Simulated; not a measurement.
The following input was run with an electronic-structure code.

```yaml
crystal:
  lattice:
    - [3.4448781674, 0.0, 0.0]
    - [-1.7224390837, 2.9833520059, 0.0]
    - [0.0, 0.0, 47.6195117056]
  atoms:
    - { symbol: Mo, position: [0.0, 0.0, 0.4259245037] }
    - { symbol: Te, position: [0.3333333333, 0.6666666667, 0.4653503377] }
    - { symbol: Te, position: [0.6666666667, 0.3333333333, 0.3864986697] }
    - { symbol: Mo, position: [0.0, 0.0, 0.5740754963] }
    - { symbol: Te, position: [0.6666666667, 0.3333333333, 0.6135013303] }
    - { symbol: Te, position: [0.3333333333, 0.6666666667, 0.5346496623] }
  periodic: [true, true, false]
basis:
  ecutwfc: 420
kpoints:
  mp_grid: { grid: [12, 12, 1] }
  band_path:
    path:
      - [0, 0, 0]
      - [0.5, 0, 0]
      - [0.3333333333333, 0.3333333333333, 0]
      - [0, 0, 0]
    npoints: 8
hamiltonian:
  xc: pbe
  dispersion: d3bj
scf:
  occupations: { method: gaussian, width: 0.1 }
output:
  forces: true
  stress: true
  eigenvalues: true
relax:
  adjacent_minimum: "off"
  f_tol: 0.01
  max_steps: 50
  constraints: [{ sites: [0, 3], fix: xy }]
```

Run as
```bash
dft run input.yaml --threads 2 --pin off --max-ram 5120MiB --backend cpu --events-out ev --progress --plain --runs-dir out
```

Computed with an electronic-structure code, DFT PBE+D3(BJ), scalar-relativistic, plane waves, PAW.

Abridged output (iterations and final results):

```
SCF iter   1: F=—  HF=-37834.938660 eV  |F-HF|=—  |Δ(HF+E_count)|=         —  Δρ=2.12e-3  dr2=1.94e-1  ethr=1.77e-3  ⟨swp⟩=15.8  Hψ=6868  notcnv=0
SCF iter   2: F=—  HF=-37834.932610 eV  |F-HF|=—  |Δ(HF+E_count)|=   6.05e-3  Δρ=1.53e-3  dr2=7.64e-2  ethr=2.11e-4  ⟨swp⟩=3.4  Hψ=2182  notcnv=0  defer=66
SCF iter   3: F=—  HF=-37834.924996 eV  |F-HF|=—  |Δ(HF+E_count)|=   7.61e-3  Δρ=3.08e-4  dr2=1.14e-3  ethr=8.31e-5  ⟨swp⟩=3.3  Hψ=1784  notcnv=0  defer=66
SCF iter   4: F=—  HF=-37834.924741 eV  |F-HF|=—  |Δ(HF+E_count)|=   2.55e-4  Δρ=9.26e-5  dr2=6.21e-5  ethr=1.24e-6  ⟨swp⟩=4.3  Hψ=2434  notcnv=0  defer=63
SCF iter   5: F=—  HF=-37834.924753 eV  |F-HF|=—  |Δ(HF+E_count)|=   1.18e-5  Δρ=2.77e-5  dr2=4.51e-6  ethr=6.75e-8  ⟨swp⟩=3.4  Hψ=2193  notcnv=0  defer=63
SCF iter   6: F=-37834.924754 eV  HF=-37834.924754 eV  |F-HF|=4.69e-8  |Δ(HF+E_count)|=   1.28e-6  Δρ=9.12e-6  dr2=6.55e-7  ethr=2.72e-9  ⟨swp⟩=21.5  Hψ=6858  notcnv=0
SCF 1 converged in 6 iterations: F = -37834.924754 eV  dr2 = 6.55e-7
relax step   1: F+E_penalty+E_count = -37834.92475401 eV  Δ(F+E_penalty+E_count) = +0.000e0 eV  max|allowed force component| = 6.861e-1 eV/Å  Δτ_max = 0.0000 Å  (6 SCF iters, dr2 threshold 2.50e-6 eV, accepted)
Initial density: handed on by an earlier stage of this run
Initial wavefunctions: those handed on with the density
SCF iter   1: F=—  HF=-37835.027717 eV  |F-HF|=—  |Δ(HF+E_count)|=         —  Δρ=6.41e-3  dr2=2.12e-1  ethr=2.27e-4  ⟨swp⟩=2.2  Hψ=4725  notcnv=0  defer=62
SCF iter   2: F=—  HF=-37835.001486 eV  |F-HF|=—  |Δ(HF+E_count)|=   2.62e-2  Δρ=2.67e-3  dr2=4.68e-2  ethr=2.27e-4  ⟨swp⟩=3.2  Hψ=2033  notcnv=0  defer=62
SCF iter   3: F=—  HF=-37834.988736 eV  |F-HF|=—  |Δ(HF+E_count)|=   1.27e-2  Δρ=8.58e-4  dr2=8.59e-3  ethr=5.09e-5  ⟨swp⟩=2.5  Hψ=1647  notcnv=0  defer=62
SCF iter   4: F=—  HF=-37834.987002 eV  |F-HF|=—  |Δ(HF+E_count)|=   1.73e-3  Δρ=1.46e-4  dr2=1.36e-4  ethr=9.34e-6  ⟨swp⟩=3.6  Hψ=2024  notcnv=0  defer=67
SCF iter   5: F=-37834.986998 eV  HF=-37834.987001 eV  |F-HF|=3.72e-6  |Δ(HF+E_count)|=   2.99e-7  Δρ=4.38e-5  dr2=1.45e-5  ethr=3.20e-8  ⟨swp⟩=18.3  Hψ=7635  notcnv=0
SCF 2 converged in 5 iterations: F = -37834.986998 eV  dr2 = 1.45e-5
relax step   2: F+E_penalty+E_count = -37834.98699757 eV  Δ(F+E_penalty+E_count) = -6.224e-2 eV  max|allowed force component| = 7.489e-1 eV/Å  Δτ_max = 0.1944 Å  (5 SCF iters, dr2 threshold 2.94e-5 eV, accepted)
SCF iter   1: F=—  HF=-37835.163344 eV  |F-HF|=—  |Δ(HF+E_count)|=         —  Δρ=7.41e-3  dr2=3.35e-1  ethr=2.53e-3  ⟨swp⟩=6.6  Hψ=3117  notcnv=0  defer=59
SCF iter   2: F=—  HF=-37835.130048 eV  |F-HF|=—  |Δ(HF+E_count)|=   3.33e-2  Δρ=3.88e-3  dr2=1.22e-1  ethr=3.65e-4  ⟨swp⟩=3.6  Hψ=2507  notcnv=0  defer=66
SCF iter   3: F=—  HF=-37835.104473 eV  |F-HF|=—  |Δ(HF+E_count)|=   2.56e-2  Δρ=9.24e-4  dr2=8.22e-3  ethr=1.32e-4  ⟨swp⟩=3.1  Hψ=1822  notcnv=0  defer=66
SCF iter   4: F=—  HF=-37835.103153 eV  |F-HF|=—  |Δ(HF+E_count)|=   1.32e-3  Δρ=2.05e-4  dr2=2.28e-4  ethr=8.93e-6  ⟨swp⟩=3.6  Hψ=1980  notcnv=0  defer=66
SCF iter   5: F=-37835.103090 eV  HF=-37835.103092 eV  |F-HF|=1.86e-6  |Δ(HF+E_count)|=   6.12e-5  Δρ=4.64e-5  dr2=1.27e-5  ethr=3.81e-8  ⟨swp⟩=19.1  Hψ=7514  notcnv=0
SCF 3 converged in 5 iterations: F = -37835.103090 eV  dr2 = 1.27e-5
relax step   3: F+E_penalty+E_count = -37835.10308990 eV  Δ(F+E_penalty+E_count) = -1.161e-1 eV  max|allowed force component| = 3.388e-2 eV/Å  Δτ_max = 0.1947 Å  (5 SCF iters, dr2 threshold 3.51e-5 eV, accepted)
SCF iter   1: F=—  HF=-37835.103171 eV  |F-HF|=—  |Δ(HF+E_count)|=         —  Δρ=4.64e-5  dr2=1.27e-5  ethr=1.38e-8  ⟨swp⟩=1.0  Hψ=2622  notcnv=0
SCF iter   2: F=—  HF=-37835.103097 eV  |F-HF|=—  |Δ(HF+E_count)|=   7.44e-5  Δρ=2.49e-5  dr2=8.55e-6  ethr=1.38e-8  ⟨swp⟩=2.6  Hψ=1897  notcnv=0
SCF iter   3: F=—  HF=-37835.103095 eV  |F-HF|=—  |Δ(HF+E_count)|=   1.50e-6  Δρ=1.04e-5  dr2=1.30e-6  ethr=9.29e-9  ⟨swp⟩=3.1  Hψ=2156  notcnv=0
SCF iter   4: F=-37835.103095 eV  HF=-37835.103095 eV  |F-HF|=1.67e-8  |Δ(HF+E_count)|=   1.06e-8  Δρ=2.45e-6  dr2=6.11e-8  ethr=1.09e-10  ⟨swp⟩=10.7  Hψ=6539  notcnv=0
SCF 4 converged in 4 iterations: F = -37835.103095 eV  dr2 = 6.11e-8
relax step   4: F+E_penalty+E_count = -37835.10309540 eV  Δ(F+E_penalty+E_count) = -5.503e-6 eV  max|allowed force component| = 3.452e-2 eV/Å  Δτ_max = 0.0000 Å  (4 SCF iters, accepted)
SCF iter   1: F=—  HF=-37835.111211 eV  |F-HF|=—  |Δ(HF+E_count)|=         —  Δρ=2.35e-3  dr2=2.81e-2  ethr=4.00e-4  ⟨swp⟩=4.6  Hψ=2311  notcnv=0  defer=64
SCF iter   2: F=—  HF=-37835.106842 eV  |F-HF|=—  |Δ(HF+E_count)|=   4.37e-3  Δρ=9.56e-4  dr2=5.33e-3  ethr=3.05e-5  ⟨swp⟩=4.1  Hψ=2779  notcnv=0  defer=66
SCF iter   3: F=—  HF=-37835.105012 eV  |F-HF|=—  |Δ(HF+E_count)|=   1.83e-3  Δρ=2.41e-4  dr2=5.59e-4  ethr=5.79e-6  ⟨swp⟩=3.0  Hψ=2021  notcnv=0  defer=66
SCF iter   4: F=—  HF=-37835.104890 eV  |F-HF|=—  |Δ(HF+E_count)|=   1.22e-4  Δρ=4.64e-5  dr2=1.17e-5  ethr=6.08e-7  ⟨swp⟩=3.4  Hψ=1949  notcnv=0  defer=66
SCF iter   5: F=—  HF=-37835.104823 eV  |F-HF|=—  |Δ(HF+E_count)|=   6.68e-5  Δρ=2.67e-5  dr2=4.67e-6  ethr=1.28e-8  ⟨swp⟩=3.4  Hψ=2271  notcnv=0  defer=66
SCF iter   6: F=—  HF=-37835.104822 eV  |F-HF|=—  |Δ(HF+E_count)|=   1.17e-6  Δρ=7.79e-6  dr2=2.58e-7  ethr=5.07e-9  ⟨swp⟩=3.2  Hψ=2167  notcnv=0  defer=66
SCF iter   7: F=-37835.104822 eV  HF=-37835.104822 eV  |F-HF|=1.35e-8  |Δ(HF+E_count)|=   7.21e-8  Δρ=1.87e-6  dr2=5.67e-8  ethr=1.09e-10  ⟨swp⟩=20.0  Hψ=6337  notcnv=0
SCF 5 converged in 7 iterations: F = -37835.104822 eV  dr2 = 5.67e-8
relax step   5: F+E_penalty+E_count = -37835.10482192 eV  Δ(F+E_penalty+E_count) = -1.727e-3 eV  max|allowed force component| = 3.346e-2 eV/Å  Δτ_max = 0.0483 Å  (7 SCF iters, accepted)
SCF iter   1: F=—  HF=-37835.105067 eV  |F-HF|=—  |Δ(HF+E_count)|=         —  Δρ=2.18e-4  dr2=2.46e-4  ethr=2.74e-6  ⟨swp⟩=2.7  Hψ=1899  notcnv=0  defer=54
SCF iter   2: F=—  HF=-37835.104952 eV  |F-HF|=—  |Δ(HF+E_count)|=   1.14e-4  Δρ=9.42e-5  dr2=5.27e-5  ethr=2.68e-7  ⟨swp⟩=4.2  Hψ=2717  notcnv=0  defer=55
SCF iter   3: F=—  HF=-37835.104938 eV  |F-HF|=—  |Δ(HF+E_count)|=   1.49e-5  Δρ=2.63e-5  dr2=9.34e-6  ethr=5.73e-8  ⟨swp⟩=3.1  Hψ=1947  notcnv=0  defer=55
SCF iter   4: F=-37835.104936 eV  HF=-37835.104937 eV  |F-HF|=5.85e-8  |Δ(HF+E_count)|=   1.10e-6  Δρ=5.99e-6  dr2=1.59e-7  ethr=1.14e-9  ⟨swp⟩=14.4  Hψ=6586  notcnv=0
SCF 6 converged in 4 iterations: F = -37835.104936 eV  dr2 = 1.59e-7
relax step   6: F+E_penalty+E_count = -37835.10493646 eV  Δ(F+E_penalty+E_count) = -1.145e-4 eV  max|allowed force component| = 1.261e-2 eV/Å  Δτ_max = 0.0060 Å  (4 SCF iters, dr2 threshold 1.05e-6 eV, accepted)
SCF iter   1: F=—  HF=-37835.105028 eV  |F-HF|=—  |Δ(HF+E_count)|=         —  Δρ=6.90e-5  dr2=2.05e-5  ethr=2.54e-7  ⟨swp⟩=2.7  Hψ=1776  notcnv=0  defer=18
SCF iter   2: F=—  HF=-37835.104946 eV  |F-HF|=—  |Δ(HF+E_count)|=   8.16e-5  Δρ=2.86e-5  dr2=3.88e-6  ethr=2.23e-8  ⟨swp⟩=4.2  Hψ=2902  notcnv=0  defer=18
SCF iter   3: F=—  HF=-37835.104945 eV  |F-HF|=—  |Δ(HF+E_count)|=   1.35e-6  Δρ=7.78e-6  dr2=7.29e-7  ethr=4.21e-9  ⟨swp⟩=3.0  Hψ=2142  notcnv=0  defer=18
SCF iter   4: F=-37835.104945 eV  HF=-37835.104945 eV  |F-HF|=9.60e-9  |Δ(HF+E_count)|=   1.26e-7  Δρ=1.33e-6  dr2=8.04e-9  ethr=1.09e-10  ⟨swp⟩=12.5  Hψ=6404  notcnv=0
SCF 7 converged in 4 iterations: F = -37835.104945 eV  dr2 = 8.04e-9
relax step   7: F+E_penalty+E_count = -37835.10494497 eV  Δ(F+E_penalty+E_count) = -8.504e-6 eV  max|allowed force component| = 7.964e-3 eV/Å  Δτ_max = 0.0016 Å  (4 SCF iters, accepted)
SCF converged after 4 iterations
Free energy (F): -37835.104945 eV
Harris-Foulkes:  -37835.104945 eV  (|F-HF|=9.60e-9)
Internal energy: -37835.093163 eV  (E = F + TS)
E sigma→0 (E₀):  -37835.099054 eV
Entropy (-TS):   -0.011782 eV (-1.964 meV/atom)
Fermi energy:    -4.205225 eV
--- Per-component energies (eV) ---
  E_band       = -2722.122162
  E_kinetic    = 1608.960358
  E_local      = -537066.140534  (includes V_loc(G=0)·N_el)
  E_nonlocal   = -952.562180
  E_hartree    = 268187.077446
  E_xc         = -865.301696
  E_vxc        = -876.246536  (∫ρ·V_xc dr)
  E_paw        = -25053.899286  (= ΣΔE_a)
  E_vpaw       = -1810.273197  (= ΣTr[D̂ρ^β])
  E_aug_tail   = -0.000610  (compensation charges beyond the density's cutoff)
  E_ewald      = 256309.526150
  E_disp       = -2.752811  (pairwise vdW)
  E_smearing   = -0.011782  (= −TS)
--- Forces (eV/Å), atoms counted from 1 ---
  atom   1  Mo     0.00000000     0.00000000    -0.00796356
  atom   2  Te     0.00000000     0.00000000     0.00292629
  atom   3  Te     0.00000000     0.00000000     0.00488667
  atom   4  Mo     0.00000000     0.00000000     0.00796356
  atom   5  Te     0.00000000     0.00000000    -0.00488667
  atom   6  Te     0.00000000     0.00000000    -0.00292629
--- 2D stress c σ (N/m, compression-positive) ---
       -0.189250       0.000000       0.000000
        0.000000      -0.189250       0.000000
        0.000000       0.000000       0.000000
  P = ½ c Tr σ = -0.1893 N/m
--- Band table (eV; the first three rows and the last of 19) ---
  k-point 0: bands = ["-65.4737", "-65.4737", "-41.4384", "-41.4384", "-41.4384", "-41.4384", "-41.4228", "-41.4228", "-41.4227", "-41.4227", "-41.3564", "-41.3564", "-41.3564", "-41.3564", "-41.3474", "-41.3474", "-41.3470", "-41.3470", "-41.3320", "-41.3319", "-41.3286", "-41.3263", "-39.6226", "-39.6226", "-39.4840", "-39.4840", "-39.4840", "-39.4840", "-17.6747", "-17.6027", "-16.9242", "-16.8200", "-10.1449", "-9.7654", "-7.5223", "-6.7056", "-6.5160", "-6.5160", "-6.5106", "-6.5106", "-5.7702", "-5.3452", "-4.8845", "-4.8845", "-4.8836", "-4.8836", "-2.5435", "-2.5435", "-2.4776", "-2.4776", "-0.6459", "-0.6087", "-0.4882", "-0.4882", "-0.3912", "-0.3912"]
  k-point 1: bands = ["-65.4728", "-65.4728", "-41.4383", "-41.4383", "-41.4365", "-41.4364", "-41.4233", "-41.4232", "-41.4209", "-41.4209", "-41.3574", "-41.3573", "-41.3570", "-41.3570", "-41.3491", "-41.3487", "-41.3476", "-41.3472", "-41.3311", "-41.3311", "-41.3277", "-41.3254", "-39.6178", "-39.6178", "-39.4950", "-39.4950", "-39.4862", "-39.4862", "-17.5671", "-17.4948", "-16.8487", "-16.7458", "-10.0196", "-9.6378", "-7.6953", "-7.1708", "-6.4716", "-6.4714", "-6.4651", "-6.2029", "-5.7600", "-5.3886", "-5.0770", "-5.0178", "-5.0070", "-5.0039", "-3.0198", "-2.9006", "-2.5296", "-2.4625", "-1.1861 (-1.1861°)", "-1.0640 (-1.0640°)", "-0.6657", "-0.5682", "-0.5010", "-0.4638"]
  k-point 2: bands = ["-65.4706", "-65.4706", "-41.4385", "-41.4385", "-41.4312", "-41.4312", "-41.4246", "-41.4245", "-41.4159", "-41.4159", "-41.3608", "-41.3608", "-41.3587", "-41.3586", "-41.3523", "-41.3519", "-41.3480", "-41.3476", "-41.3289", "-41.3288", "-41.3252", "-41.3230", "-39.6049", "-39.6049", "-39.5249", "-39.5249", "-39.4923", "-39.4923", "-17.2526", "-17.1793", "-16.6287", "-16.5299", "-9.6623", "-9.2753", "-8.0719", "-7.7493", "-6.5778", "-6.4080", "-6.3991", "-6.3593", "-6.0711", "-5.7827", "-5.4808", "-5.2116", "-5.2040", "-5.1837", "-3.6441", "-3.4540", "-2.6142", "-2.5456", "-2.1905", "-1.9687", "-0.9615 (-0.9615°)", "-0.8608 (-0.8608°)", "-0.1567", "-0.1021"]
  k-point 18: bands = ["-65.4598", "-65.4598", "-41.4356", "-41.4356", "-41.4193", "-41.4193", "-41.4104", "-41.4104", "-41.4056", "-41.4055", "-41.3704", "-41.3703", "-41.3703", "-41.3703", "-41.3638", "-41.3632", "-41.3534", "-41.3530", "-41.3179", "-41.3179", "-41.3148", "-41.3125", "-39.5939", "-39.5939", "-39.5938", "-39.5938", "-39.5435", "-39.5435", "-15.0440", "-14.9674", "-14.9673", "-14.8999", "-9.3987", "-9.3390", "-9.2188", "-9.1610", "-9.1601", "-9.1061", "-8.0934", "-7.9828", "-7.6813", "-7.2885", "-7.2882", "-6.9612", "-4.1900", "-4.1114", "-3.9953", "-3.9536", "-3.4519", "-3.4178", "-1.9230", "-1.8125", "-1.5903", "-1.4364", "-0.2531", "0.4868"]
  ° read free of the cell's end (the report's vacuum.weakly_bound_levels)
--- Relaxed structure (7 steps of the walk, 7 accepted, 0 SCFs on fresh bases) ---
  F+E_penalty+E_count = -37835.10494497 eV   max|allowed force component| = 7.964e-3 eV/Å
  cell:  # Å, volume = 489.3993 Å³
    - [3.44487816, 0.0, 0.0]
    - [-1.72243908, 2.98335200, 0.0]
    - [0.0, 0.0, 47.6195117056]
  atoms:
    - { symbol: Mo, position: [0.0, 0.0, 0.41947369] }
    - { symbol: Te, position: [0.33333333, 0.66666666, 0.45889714] }
    - { symbol: Te, position: [0.66666666, 0.33333333, 0.38009789] }
    - { symbol: Mo, position: [0.0, 0.0, 0.58052630] }
    - { symbol: Te, position: [0.66666666, 0.33333333, 0.61990210] }
    - { symbol: Te, position: [0.33333333, 0.66666666, 0.54110285] }
```

The relaxation met its thresholds.

It took 70 s on 2 threads of AMD EPYC 9R45 96-Core Processor (Zen 5), with other jobs on the host, peak memory 0.97 GiB.